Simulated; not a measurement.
# LaCuSeO (P4/nmm): the equilibrium volume, part 2 of 2

Aim: the volume at which the pressure of LaCuSeO (P4/nmm) vanishes. The cell was built by placing the elements on the sites of a structure type; the runs don't test whether it is the stable form.

DFT PBEsol, scalar-relativistic, plane waves, PAW. Earlier steps stand in the parts before.

### Step 4. Full relaxation

The input, input.yaml:

```yaml
crystal:
  lattice:
    - [4.0189262775, 0.0, 0.0]
    - [0.0, 4.0189262775, 0.0]
    - [0.0, 0.0, 8.629432399]
  atoms:
    - { symbol: La, position: [0.5, 0.0, 0.1426708204] }
    - { symbol: La, position: [0.0, 0.5, 0.8573291796] }
    - { symbol: Cu, position: [0.0, 0.0, 0.5] }
    - { symbol: Cu, position: [0.5, 0.5, 0.5] }
    - { symbol: O, position: [0.0, 0.0, 0.0] }
    - { symbol: O, position: [0.5, 0.5, 0.0] }
    - { symbol: Se, position: [0.5, 0.0, 0.6686951227] }
    - { symbol: Se, position: [0.0, 0.5, 0.3313048773] }
basis:
  ecutwfc: 420
kpoints:
  mp_grid: { grid: [6, 6, 4] }
hamiltonian:
  xc: pbesol
scf:
  occupations: { method: gaussian, width: 0.02 }
output:
  forces: true
  stress: true
  eigenvalues: true
  write_density: true
  write_potential: true
  elf: true
  volumetric_format: npy
relax:
  adjacent_minimum: "off"
  f_tol: 0.005
  max_steps: 80
  cell: { stress_tol: 0.05 }
```

On the command line:

```
$ dft run input.yaml --threads 8 --pin off --max-ram 14336MiB --backend cpu --events-out ev --progress --plain --runs-dir out
```

Log:

```text
Warning: RAYON_NUM_THREADS=8 ignored (pool sized by the plan → 8); use --threads N
Engine: dft, aarch64-unknown-linux-gnu
Pseudopotentials: kind: paw
Pseudopotential: La, paw, valence charge 11, recommended cutoff 420 eV (normal), La.paw
Pseudopotential: Cu, paw, valence charge 19, recommended cutoff 420 eV (normal), Cu.paw
Pseudopotential: O, paw, valence charge 6, recommended cutoff 420 eV (normal), O.paw
Pseudopotential: Se, paw, valence charge 16, recommended cutoff 420 eV (normal), Se.paw
Functional definition: PBEsol
  exchange = pbesol_x
  correlation = pbesol_c
Crystal: 8 atoms, lattice volume = 139.381 Å³
Basis set: ecut = 420 eV, 2733 PW (Γ), exchange–correlation on 54×54×120 points (8 copies of the dense FFT grid, shifted against one another)
Bands: 63, of which v1, the nominal top of the filled ones, is band 52 counted from 1 (51 counted from 0)
Symmetry: 16 space group operations
Space group: P4/nmm (ITA 129), of the structure as read, at distance tolerance 5.2e-5 Å
k-points: 30 of 144
Non-local potential: La, projectors of the file, l = 0: 3, l = 1: 2, l = 2: 2, l = 3: 3
Non-local potential: Cu, projectors of the file, l = 0: 3, l = 1: 2, l = 2: 3, l = 3: 1
Non-local potential: O, projectors of the file, l = 0: 2, l = 1: 2, l = 2: 1
Non-local potential: Se, projectors of the file, l = 0: 2, l = 1: 2, l = 2: 3, l = 3: 1
PAW form: soft (Blöchl's): semilocal exchange-correlation on the pseudo side does not see the compensation charge
PAW frozen core: La, regenerated for the run's functional, and the local potential with it (the file was generated under x = pbe(κ = 0.804, μ = 0.2195149727645171), c = pbe(β = 0.06672455060314922))
PAW frozen core: Cu, regenerated for the run's functional, and the local potential with it (the file was generated under x = pbe(κ = 0.804, μ = 0.2195149727645171), c = pbe(β = 0.06672455060314922))
PAW frozen core: O, regenerated for the run's functional, and the local potential with it (the file was generated under x = pbe(κ = 0.804, μ = 0.2195149727645171), c = pbe(β = 0.06672455060314922))
PAW frozen core: Se, regenerated for the run's functional, and the local potential with it (the file was generated under x = pbe(κ = 0.804, μ = 0.2195149727645171), c = pbe(β = 0.06672455060314922))
PAW one-centre angular grid: La, 590 points (default); XC on 64 Gauss nodes
PAW one-centre angular grid: Cu, 590 points (default); XC on 64 Gauss nodes
PAW one-centre angular grid: O, 110 points (default); XC on 64 Gauss nodes
PAW one-centre angular grid: Se, 590 points (default); XC on 64 Gauss nodes
Initial density: superposition of atomic densities (neutral atoms: chi_scale 0, normalization atom), corrected by the library's trained network
Initial wavefunctions: pseudopotential atomic-orbital guess
Functional: x = pbesol(κ = 0.804, μ = 0.12345679012345678), c = pbesol(β = 0.046)
SCF iter   1: F=—  HF=-37481.477756 eV  |F-HF|=—  |Δ(HF+E_count)|=         —  Δρ=1.27e-2  dr2=1.75e-1  ethr=1.77e-3  ⟨swp⟩=6.9  Hψ=7084  notcnv=0
preconditioner: auto → Resta (q_TF=auto, 2.598 Å⁻¹)  ε∞=7.7  [insulator: Δε(μ)=1.326 eV  Ē_g=9.717 eV  σ=0.020 eV  W_gap=1.00  n_scr=38 (ndim 8)  ℏωp=25.2 eV  f_vac=0.000  D(μ)=0.00/eV (n_scr^D=0)  ε∞_Penn≈7.7]
SCF iter   2: F=—  HF=-37481.449792 eV  |F-HF|=—  |Δ(HF+E_count)|=   2.80e-2  Δρ=6.60e-3  dr2=4.41e-2  ethr=1.68e-4  ⟨swp⟩=3.0  Hψ=3946  notcnv=0  defer=192
SCF iter   3: F=—  HF=-37481.440283 eV  |F-HF|=—  |Δ(HF+E_count)|=   9.51e-3  Δρ=3.26e-3  dr2=9.75e-3  ethr=4.24e-5  ⟨swp⟩=3.0  Hψ=3507  notcnv=0  defer=192
SCF iter   4: F=—  HF=-37481.438931 eV  |F-HF|=—  |Δ(HF+E_count)|=   1.35e-3  Δρ=1.13e-3  dr2=1.83e-3  ethr=9.37e-6  ⟨swp⟩=2.0  Hψ=2249  notcnv=0  defer=192
SCF iter   5: F=—  HF=-37481.438796 eV  |F-HF|=—  |Δ(HF+E_count)|=   1.35e-4  Δρ=3.07e-4  dr2=1.19e-4  ethr=1.76e-6  ⟨swp⟩=2.0  Hψ=2709  notcnv=0  defer=192
SCF iter   6: F=—  HF=-37481.438819 eV  |F-HF|=—  |Δ(HF+E_count)|=   2.32e-5  Δρ=1.17e-4  dr2=1.37e-5  ethr=1.15e-7  ⟨swp⟩=2.0  Hψ=3167  notcnv=0  defer=192
SCF iter   7: F=—  HF=-37481.438770 eV  |F-HF|=—  |Δ(HF+E_count)|=   4.91e-5  Δρ=2.79e-5  dr2=7.67e-7  ethr=1.31e-8  ⟨swp⟩=2.0  Hψ=3185  notcnv=0  defer=192
SCF iter   8: F=—  HF=-37481.438771 eV  |F-HF|=—  |Δ(HF+E_count)|=   3.13e-7  Δρ=1.74e-5  dr2=3.69e-7  ethr=9.62e-11  ⟨swp⟩=14.4  Hψ=14882  notcnv=0
SCF iter   9: F=-37481.438771 eV  HF=-37481.438771 eV  |F-HF|=1.80e-8  |Δ(HF+E_count)|=   2.18e-8  Δρ=2.82e-6  dr2=8.55e-9  ethr=9.62e-11  ⟨swp⟩=6.8  Hψ=12067  notcnv=0
SCF 1 converged in 9 iterations: F = -37481.438771 eV  dr2 = 8.55e-9
relax step   1: F+E_penalty+E_count = -37481.43877054 eV  Δ(F+E_penalty+E_count) = +0.000e0 eV  max|allowed force component| = 7.473e-3 eV/Å  Δτ_max = 0.0000 Å  P = -0.064 GPa  Ω = 139.381 Å³  (9 SCF iters, dr2 threshold 1.00e-7 eV, accepted)
Crystal: 8 atoms, lattice volume = 139.176 Å³
Initial density: handed on by an earlier stage of this run
Initial wavefunctions: those handed on with the density
iter 1 solved again at ethr=2.06e-7 eV; its pass at ethr=3.10e-3 eV (dr2=2.14e-4 eV) is discarded
SCF iter   1: F=—  HF=-37481.439109 eV  |F-HF|=—  |Δ(HF+E_count)|=         —  Δρ=3.62e-4  dr2=2.15e-4  ethr=2.06e-7  ⟨swp⟩=2.3  Hψ=8894  notcnv=0
preconditioner: auto → Resta (q_TF=auto, 2.599 Å⁻¹)  ε∞=7.6  [insulator: Δε(μ)=1.411 eV  Ē_g=9.829 eV  σ=0.020 eV  W_gap=1.00  n_scr=38 (ndim 8)  ℏωp=25.2 eV  f_vac=0.000  D(μ)=0.00/eV (n_scr^D=0)  ε∞_Penn≈7.6]
SCF iter   2: F=—  HF=-37481.439082 eV  |F-HF|=—  |Δ(HF+E_count)|=   2.71e-5  Δρ=2.40e-4  dr2=7.43e-5  ethr=2.06e-7  ⟨swp⟩=2.0  Hψ=2597  notcnv=0
SCF iter   3: F=—  HF=-37481.439019 eV  |F-HF|=—  |Δ(HF+E_count)|=   6.27e-5  Δρ=1.55e-4  dr2=3.54e-5  ethr=7.14e-8  ⟨swp⟩=2.0  Hψ=3425  notcnv=0
SCF iter   4: F=—  HF=-37481.439015 eV  |F-HF|=—  |Δ(HF+E_count)|=   4.11e-6  Δρ=5.59e-5  dr2=9.48e-6  ethr=3.40e-8  ⟨swp⟩=2.2  Hψ=2530  notcnv=0
SCF iter   5: F=—  HF=-37481.439007 eV  |F-HF|=—  |Δ(HF+E_count)|=   7.42e-6  Δρ=2.25e-5  dr2=1.11e-6  ethr=9.12e-9  ⟨swp⟩=2.0  Hψ=2685  notcnv=0
SCF iter   6: F=—  HF=-37481.439007 eV  |F-HF|=—  |Δ(HF+E_count)|=   1.78e-7  Δρ=5.08e-6  dr2=5.62e-8  ethr=1.07e-9  ⟨swp⟩=2.0  Hψ=3223  notcnv=0
SCF iter   7: F=-37481.439007 eV  HF=-37481.439007 eV  |F-HF|=9.66e-9  |Δ(HF+E_count)|=   2.95e-9  Δρ=3.45e-6  dr2=1.27e-8  ethr=2.34e-11  ⟨swp⟩=9.7  Hψ=12787  notcnv=0
SCF 2 converged in 7 iterations: F = -37481.439007 eV  dr2 = 1.27e-8
relax step   2: F+E_penalty+E_count = -37481.43900712 eV  Δ(F+E_penalty+E_count) = -2.366e-4 eV  max|allowed force component| = 3.174e-2 eV/Å  Δτ_max = 0.0028 Å  P = +0.026 GPa  Ω = 139.176 Å³  energy of the carried Pulay correction = +2.635e-4 eV  (7 SCF iters, dr2 threshold 2.44e-8 eV, rejected (line search))
Crystal: 8 atoms, lattice volume = 139.328 Å³
iter 1 solved again at ethr=1.15e-7 eV; its pass at ethr=3.10e-3 eV (dr2=1.20e-4 eV) is discarded
SCF iter   1: F=—  HF=-37481.438974 eV  |F-HF|=—  |Δ(HF+E_count)|=         —  Δρ=2.70e-4  dr2=1.21e-4  ethr=1.15e-7  ⟨swp⟩=2.5  Hψ=8721  notcnv=0
preconditioner: auto → Resta (q_TF=auto, 2.599 Å⁻¹)  ε∞=7.6  [insulator: Δε(μ)=1.417 eV  Ē_g=9.828 eV  σ=0.020 eV  W_gap=1.00  n_scr=38 (ndim 8)  ℏωp=25.2 eV  f_vac=0.000  D(μ)=0.00/eV (n_scr^D=0)  ε∞_Penn≈7.6]
SCF iter   2: F=—  HF=-37481.438955 eV  |F-HF|=—  |Δ(HF+E_count)|=   1.87e-5  Δρ=1.71e-4  dr2=3.78e-5  ethr=1.15e-7  ⟨swp⟩=2.0  Hψ=2593  notcnv=0
SCF iter   3: F=—  HF=-37481.438904 eV  |F-HF|=—  |Δ(HF+E_count)|=   5.13e-5  Δρ=1.23e-4  dr2=2.05e-5  ethr=3.63e-8  ⟨swp⟩=2.0  Hψ=3424  notcnv=0
SCF iter   4: F=—  HF=-37481.438894 eV  |F-HF|=—  |Δ(HF+E_count)|=   9.39e-6  Δρ=3.50e-5  dr2=2.61e-6  ethr=1.97e-8  ⟨swp⟩=2.0  Hψ=2712  notcnv=0
SCF iter   5: F=—  HF=-37481.438897 eV  |F-HF|=—  |Δ(HF+E_count)|=   2.40e-6  Δρ=1.83e-5  dr2=4.17e-7  ethr=2.51e-9  ⟨swp⟩=2.0  Hψ=2829  notcnv=0
SCF iter   6: F=—  HF=-37481.438897 eV  |F-HF|=—  |Δ(HF+E_count)|=   4.72e-8  Δρ=2.52e-6  dr2=1.28e-8  ethr=4.01e-10  ⟨swp⟩=2.3  Hψ=3237  notcnv=0
SCF iter   7: F=—  HF=-37481.438897 eV  |F-HF|=—  |Δ(HF+E_count)|=   4.90e-9  Δρ=2.59e-6  dr2=7.05e-9  ethr=1.23e-11  ⟨swp⟩=2.0  Hψ=3275  notcnv=0
SCF iter   8: F=—  HF=-37481.438897 eV  |F-HF|=—  |Δ(HF+E_count)|=  2.91e-10  Δρ=9.14e-7  dr2=9.99e-10  ethr=6.78e-12  ⟨swp⟩=2.0  Hψ=3066  notcnv=0
SCF iter   9: F=—  HF=-37481.438897 eV  |F-HF|=—  |Δ(HF+E_count)|=  2.40e-10  Δρ=3.27e-7  dr2=1.05e-10  ethr=1.00e-12  ⟨swp⟩=2.0  Hψ=3309  notcnv=0
SCF iter  10: F=-37481.438897 eV  HF=-37481.438897 eV  |F-HF|=2.91e-11  |Δ(HF+E_count)|=  2.91e-11  Δρ=1.28e-7  dr2=1.64e-11  ethr=1.00e-12  ⟨swp⟩=7.1  Hψ=9223  notcnv=0
SCF 3 converged in 10 iterations: F = -37481.438897 eV  dr2 = 1.64e-11
relax step   3: F+E_penalty+E_count = -37481.43889679 eV  Δ(F+E_penalty+E_count) = -1.262e-4 eV  max|allowed force component| = 2.791e-3 eV/Å  Δτ_max = 0.0006 Å  P = -0.025 GPa  Ω = 139.328 Å³  energy of the carried Pulay correction = +6.695e-5 eV  (10 SCF iters, accepted)
Initial wavefunctions: pseudopotential atomic-orbital guess (no wavefunctions were taken with the density)
iter 1 solved again at ethr=4.37e-7 eV; its pass at ethr=3.10e-3 eV (dr2=4.54e-4 eV) is discarded
SCF iter   1: F=—  HF=-37481.438881 eV  |F-HF|=—  |Δ(HF+E_count)|=         —  Δρ=2.42e-6  dr2=1.07e-9  ethr=4.37e-7  ⟨swp⟩=3.2  Hψ=12313  notcnv=0
eigensolver tolerance schedule: the retry pair's looser diagonalisation over-reported the residual by 425772.33 of it (diagonalisation noise at an unbounded share of the residual, at the tolerance the schedule requests for it); recorded, not acted on — ethr = c·dr2/N_el stays at c = 1.0e-1
preconditioner: auto → Resta (q_TF=auto, 2.599 Å⁻¹)  ε∞=7.6  [insulator: Δε(μ)=1.415 eV  Ē_g=9.826 eV  σ=0.020 eV  W_gap=1.00  n_scr=38 (ndim 8)  ℏωp=25.2 eV  f_vac=0.000  D(μ)=0.00/eV (n_scr^D=0)  ε∞_Penn≈7.6]
SCF iter   2: F=—  HF=-37481.438836 eV  |F-HF|=—  |Δ(HF+E_count)|=   4.57e-5  Δρ=1.35e-6  dr2=4.42e-10  ethr=1.03e-12  ⟨swp⟩=4.7  Hψ=6016  notcnv=0
SCF iter   3: F=—  HF=-37481.438836 eV  |F-HF|=—  |Δ(HF+E_count)|=  7.79e-10  Δρ=8.11e-7  dr2=4.36e-10  ethr=1.00e-12  ⟨swp⟩=2.0  Hψ=2451  notcnv=0
SCF iter   4: F=-37481.438836 eV  HF=-37481.438836 eV  |F-HF|=2.91e-11  |Δ(HF+E_count)|=  1.46e-11  Δρ=2.35e-7  dr2=3.42e-11  ethr=1.00e-12  ⟨swp⟩=6.8  Hψ=10138  notcnv=0
SCF 4 converged in 4 iterations: F = -37481.438836 eV  dr2 = 3.42e-11
relax step   4: F+E_penalty+E_count = -37481.43883569 eV  Δ(F+E_penalty+E_count) = +6.110e-5 eV  max|allowed force component| = 2.790e-3 eV/Å  Δτ_max = 0.0000 Å  P = -0.025 GPa  Ω = 139.328 Å³  stress off target by 3.89e-2 GPa  SCF on the basis re-selected at this cell (its energy is not comparable with the rows above)  (4 SCF iters)
basis re-selected at this cell: Δ(F+E_penalty+E_count) = +6.110e-5 eV, ΔP = -0.001 GPa vs the last step (what re-selecting the basis moved, of the pressure what is left beyond the Pulay correction that the steps carried, after the strain that the cell walked since its last selection, with what the two solves' SCF thresholds leave and, on support functions, any second-order correction that the steps lacked; it is no measure of the basis error at this ecutwfc). This SCF's stress stands 3.89e-2 GPa from its target on what of the cell is left free (relax.cell.stress_tol is 5.00e-2 GPa) and its largest allowed force component is 2.79e-3 eV/Å (relax.f_tol is 5.00e-3 eV/Å): within both
SCF converged after 4 iterations
Free energy (F): -37481.438836 eV
Harris-Foulkes:  -37481.438836 eV  (|F-HF|=2.91e-11)
Internal energy: -37481.438836 eV  (E = F + TS)
E sigma→0 (E₀):  -37481.438836 eV
Fermi energy:    13.247206 eV
--- Per-component energies (eV) ---
  E_band       = -1501.170412
  E_kinetic    = 1579.338124
  E_local      = -19101.690783  (includes V_loc(G=0)·N_el)
  E_nonlocal   = -89.787189
  E_hartree    = 8860.042287
  E_xc         = -809.532349
  E_vxc        = -911.776003  (∫ρ·V_xc dr)
  E_paw        = -17969.024394  (= ΣΔE_a)
  E_vpaw       = -697.344013  (= ΣTr[D̂ρ^β])
  E_aug_tail   = 0.004099  (compensation charges beyond the density's cutoff)
  E_ewald      = -9953.627530
  E_core_change = 2.838900  (= ΣΔE_core)
  E_smearing   = -0.000000  (= −TS)
  E_closure    = -0.000000  (closes the sum)
  Σ components = -37481.438836   (vs F -37481.438836, Δ=0.00e0)
--- Forces (eV/Å), atoms counted from 1 ---
  atom   1  La     0.00000000     0.00000000    -0.00000665
  atom   2  La     0.00000000     0.00000000     0.00000665
  atom   3  Cu     0.00000000     0.00000000    -0.00000000
  atom   4  Cu     0.00000000     0.00000000     0.00000000
  atom   5  O      0.00000000     0.00000000     0.00000000
  atom   6  O      0.00000000     0.00000000    -0.00000000
  atom   7  Se     0.00000000     0.00000000    -0.00279006
  atom   8  Se     0.00000000     0.00000000     0.00279006
  max |Σ_I F_I| component: 8.37e-17 eV/Å
--- Stress (GPa, compression-positive) ---
       -0.038857       0.000000       0.000000
        0.000000      -0.038857       0.000000
        0.000000       0.000000       0.001432
  P = ⅓ Tr σ = -0.0254 GPa (-0.254 kbar)
--- Band table (eV; the first three rows and the last of 30) ---
  k-point 0: bands = ["-99.2191", "-99.2171", "-56.7823", "-56.7795", "-56.7714", "-56.7714", "-56.7565", "-56.7565", "-35.2702", "-35.2702", "-35.2701", "-35.2701", "-35.2681", "-35.2680", "-35.2667", "-35.2666", "-35.2656", "-35.2656", "-19.3058", "-19.0689", "-6.5934", "-5.1922", "-3.1955", "-3.1955", "-2.9368", "-2.6822", "-2.6822", "-2.0389", "-0.6481", "-0.5456", "6.9983", "7.2586", "8.0158", "8.1974", "8.1974", "8.3365", "8.3365", "8.7953", "9.1126", "9.1126", "9.4199", "9.7873", "9.7873", "10.1880", "10.3065", "10.6480", "10.8510", "10.8510", "11.0279", "11.9836", "12.5398", "12.5398", "13.9544", "14.1992", "14.5973", "14.6426", "15.4320", "15.6186", "15.6186", "15.7144", "15.7144", "15.7362", "15.7753"]
  k-point 1: bands = ["-99.2191", "-99.2171", "-56.7823", "-56.7795", "-56.7714", "-56.7714", "-56.7565", "-56.7565", "-35.2702", "-35.2702", "-35.2701", "-35.2701", "-35.2681", "-35.2680", "-35.2667", "-35.2666", "-35.2656", "-35.2656", "-19.3057", "-19.0689", "-6.5924", "-5.1922", "-3.1954", "-3.1954", "-2.9898", "-2.6822", "-2.6822", "-1.8982", "-0.9094", "-0.3710", "6.6286", "7.7596", "8.0087", "8.1134", "8.1134", "8.4934", "8.4934", "8.7305", "8.9908", "8.9908", "9.4200", "9.8377", "9.8377", "10.2134", "10.3543", "10.6478", "10.8833", "10.8833", "11.0279", "11.7107", "12.4743", "12.4743", "13.9794", "14.4817", "14.5513", "14.6601", "15.4317", "15.6736", "15.6736", "15.7286", "15.7286", "15.7393", "15.7886"]
  k-point 2: bands = ["-99.2191", "-99.2171", "-56.7823", "-56.7795", "-56.7714", "-56.7714", "-56.7565", "-56.7565", "-35.2702", "-35.2702", "-35.2701", "-35.2701", "-35.2681", "-35.2680", "-35.2667", "-35.2666", "-35.2656", "-35.2656", "-19.3057", "-19.0690", "-6.5913", "-5.1922", "-3.1954", "-3.1954", "-3.0349", "-2.6823", "-2.6823", "-1.7249", "-1.1140", "-0.2935", "6.4529", "8.0014", "8.0689", "8.0689", "8.1336", "8.6026", "8.7376", "8.7376", "8.7507", "8.7507", "9.4200", "9.8786", "9.8786", "10.2391", "10.4231", "10.6476", "10.9194", "10.9194", "11.0279", "11.4444", "12.4070", "12.4070", "14.0146", "14.4495", "14.6701", "14.7992", "15.4313", "15.7265", "15.7265", "15.7424", "15.7477", "15.7477", "15.8020"]
  k-point 29: bands = ["-99.2181", "-99.2181", "-56.7809", "-56.7809", "-56.7729", "-56.7729", "-56.7552", "-56.7552", "-35.2704", "-35.2704", "-35.2701", "-35.2701", "-35.2676", "-35.2676", "-35.2667", "-35.2667", "-35.2654", "-35.2654", "-19.0742", "-19.0742", "-6.9744", "-6.9744", "-3.1444", "-3.1444", "-3.1402", "-3.1402", "-0.9620", "-0.9620", "-0.6171", "-0.6171", "6.6808", "6.6808", "7.7127", "7.7127", "8.4290", "8.4290", "9.3857", "9.3857", "9.5524", "9.5524", "9.7532", "9.7532", "9.8619", "9.8619", "10.0277", "10.0277", "10.4402", "10.4402", "10.4436", "10.4436", "11.1784", "11.1784", "15.1106", "15.1106", "15.4463", "15.4463", "15.5640", "15.5640", "15.7375", "15.7375", "15.8273", "15.8273", "15.9509"]
--- Relaxed structure (3 steps of the walk, 2 accepted, 1 SCFs on fresh bases) ---
  F+E_penalty+E_count = -37481.43883569 eV   max|allowed force component| = 2.790e-3 eV/Å   (the final SCF, on the basis selected at the relaxed cell)
  cell:  # Å, volume = 139.3285 Å³
    - [4.0172496635250114, 0.0, 0.0]
    - [0.0, 4.0172496635250114, 0.0]
    - [0.0, 0.0, 8.633407346664562]
  atoms:
    - { symbol: La, position: [0.5, -2.3399172209817426e-38, 0.1427400097438842] }
    - { symbol: La, position: [-5.849793052454356e-37, 0.5, 0.8572599902561158] }
    - { symbol: Cu, position: [3.509875831472614e-37, 7.019751662945227e-38, 0.5] }
    - { symbol: Cu, position: [0.5, 0.5, 0.5] }
    - { symbol: O, position: [-3.9778592756689625e-37, -1.63794205468722e-37, 1.673861491119408e-35] }
    - { symbol: O, position: [0.5, 0.5, -1.9528384063059758e-35] }
    - { symbol: Se, position: [0.5, 2.3399172209817426e-38, 0.6686459256532653] }
    - { symbol: Se, position: [9.125677161828796e-37, 0.5, 0.33135407434673475] }
```

Run time: 14 s. Hardware: 8 threads of Arm Neoverse V2, shared host; peak memory 0.88 GiB.

Relaxation path:

```
step  energy from step 1 (meV/atom)  largest force component (eV/Å)  pressure (GPa)  volume (Å³/atom)
   1                            0.0                           0.007           -0.06            17.423
   2                            0.0                           0.032            0.03            17.397
   3                            0.0                           0.003           -0.02            17.416
   4                            0.0                           0.003           -0.03            17.416
```

Step 1 is the start. Step 2 was tried and not accepted. Step 4 repeats the geometry before it on a plane-wave basis chosen anew for the final cell, which leaves the energy as it was. The run keeps the 16 symmetry operations that it found, so it can't reach a distortion that breaks them.

Result: volume 17.416 Å³/atom, pressure -0.03 GPa, mesh gap 1.41 eV.

### Step 5. The volume search in one table

```csv
step,level,mesh,relaxed,volume (Å³/atom),pressure (GPa)
2,PBEsol,4×4×2,nothing,18.372,-3.02
3,PBEsol,6×6×2,all,17.423,-0.06
4,PBEsol,6×6×4,all,17.416,-0.03
```

How the cell compares, before and after:

| cell as typed | before | after | change |
| --- | --- | --- | --- |
| a (Å) | 4.079 | 4.017 | -1.5 % |
| b (Å) | 4.079 | 4.017 | -1.5 % |
| c (Å) | 8.835 | 8.633 | -2.3 % |
| volume (Å³/atom) | 18.372 | 17.416 | -5.2 % |
| shortest distance (Å) | 2.392 | 2.357 | -1.5 % |
| space group | P4/nmm | P4/nmm | same |

### Step 6. Results

This closing draws on all 2 parts. Changes of volume or cell count from the first structure of part 1.

| quantity | value |
| --- | --- |
| volume | 17.416 Å³/atom |
| pressure | -0.03 GPa |
| conventional cell | a = 4.017 Å, b = 4.017 Å, c = 8.633 Å, α = 90.00°, β = 90.00°, γ = 90.00° |
| gap on the mesh | 1.41 eV |

From the first run shown, the volume went from 18.37 to 17.42 Å³/atom (-5.2 %) in 3 runs, where the pressure is zero within 0.03 GPa.

These are semilocal Kohn-Sham gaps, which aren't the measured quantity. Such gaps usually fall short of the measured ones. Spin-orbit coupling is left out, though the cell holds La; it can move the gap.
